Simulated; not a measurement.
Computed with DFT PBE, scalar-relativistic, plane waves, PAW. Settings: cutoff 420 eV, Γ-centred meshes spaced at most about 0.3 Å⁻¹, and about 0.25 Å⁻¹ or finer for metals (2π included), Gaussian smearing. Spin is collinear in cells that carry moments; the others ran without spin or lost their moments.

All energies are static (0 K, no zero-point motion).

Two forms of Sc₅Mo were relaxed alike.

A. (parallel moments up to 0.3 μB)

```xyz
6
Lattice="4.9567 0.0000 0.0000 -2.4783 4.2926 0.0000 0.0000 0.0000 6.0618" Properties=species:S:1:pos:R:3 pbc="T T T"
Sc    2.4783    1.4309    4.4598
Sc    0.0000    0.0000    0.0000
Sc    2.4783    1.4309    1.6020
Sc    0.0000    2.8617    1.6020
Sc    0.0000    2.8617    4.4598
Mo    0.0000    0.0000    3.0309
```

B. (no moments)

```xyz
6
Lattice="5.5584 0.0000 0.0000 -2.7792 4.8137 0.0000 0.0000 0.0000 4.9467" Properties=species:S:1:pos:R:3 pbc="T T T"
Sc   -1.9088    3.3061    0.0000
Sc    3.8176    0.0000    0.0000
Sc    0.8704    1.5076    0.0000
Sc    2.7792    1.6046    2.4734
Sc    0.0000    3.2091    2.4734
Mo    0.0000    0.0000    2.4734
```

Question: Which is lower in energy, and by how much?

Answer: B is lower, by 85 meV/atom. A has space group P6/mmm (No. 191), 21.5 Å³/atom and no gap on its mesh; B has Sc and Mo ordered on hcp sites, space group P-62m (No. 189), 22.1 Å³/atom and no gap. Counting all near atoms (those within 1.25 times the shortest distance at each site; a plus sign parts nearer from farther groups; a slash parts the counts of unlike sites), A has Sc 4+7/14, Mo 14 and B has Sc 12, Mo 12. Their magnetic states differ too. Even the lower one lies +0.09 eV/atom against the reference forms of the elements (uncorrected), so neither is stable at this level. Both come from invented guesses. The lowest form computed isn't among them: it has space group P4/nmm (No. 129), 22.9 Å³/atom and lies 56 meV/atom below the best shown.

The magnetic state reached may not be the lowest. Cells relaxed within their symmetry can be saddle points. Some structure types and database cells were kept out of the candidates from the start, so a known form may be missing.
